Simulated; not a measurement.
Method: DFT PBE, scalar-relativistic, plane waves, PAW. All cells share a 420 eV cutoff and Γ-centred k meshes spaced at most about 0.3 Å⁻¹ (about 0.25 or finer for metals, 2π included). No spin polarisation.

All energies are static (0 K, no zero-point motion).

Task: Order these relaxed structures of GaOs4 by energy, lowest first, with the energy over the lowest of them.
A. Space group Cmmm (No. 65), orthorhombic, a = 4.412 Å, b = 11.924 Å, c = 2.771 Å. Ga is surrounded by 8 Os at 2.60–2.66 Å and 2 Ga at 2.77 Å; Os on its first site has 2 Ga at 2.60 Å and 9 Os at 2.70–2.77 Å; Os on its second site has 10 Os at 2.63–2.77 Å and 2 Ga at 2.66 Å.
B. Space group I4/mmm (No. 139), tetragonal, a = 6.625 Å, c = 4.291 Å. Around Ga lie 8 Os at 2.76 Å and 4 Os at 2.94 Å; around Os lie 4 Os at 2.46 Å, 2 Ga at 2.76 Å and 1 Ga at 2.94 Å.

Result: A (0 meV/atom), B (623 meV/atom). Counting all near atoms (those within 1.25 times the shortest distance at each site; a plus sign parts nearer from farther groups; a slash parts the counts of unlike sites): A has Ga 10, Os 11/12; B has Ga 12, Os 4+3. Origin: A, invented, then shaken at random and relaxed again; B, invented. Even the lowest of the cells shown lies +0.15 eV/atom against the elements.

These runs have no spin–orbit coupling, which can matter for Os. Cells relaxed within their symmetry can be saddle points. Some candidate types were left out of the draw beforehand, so a known form may be missing.
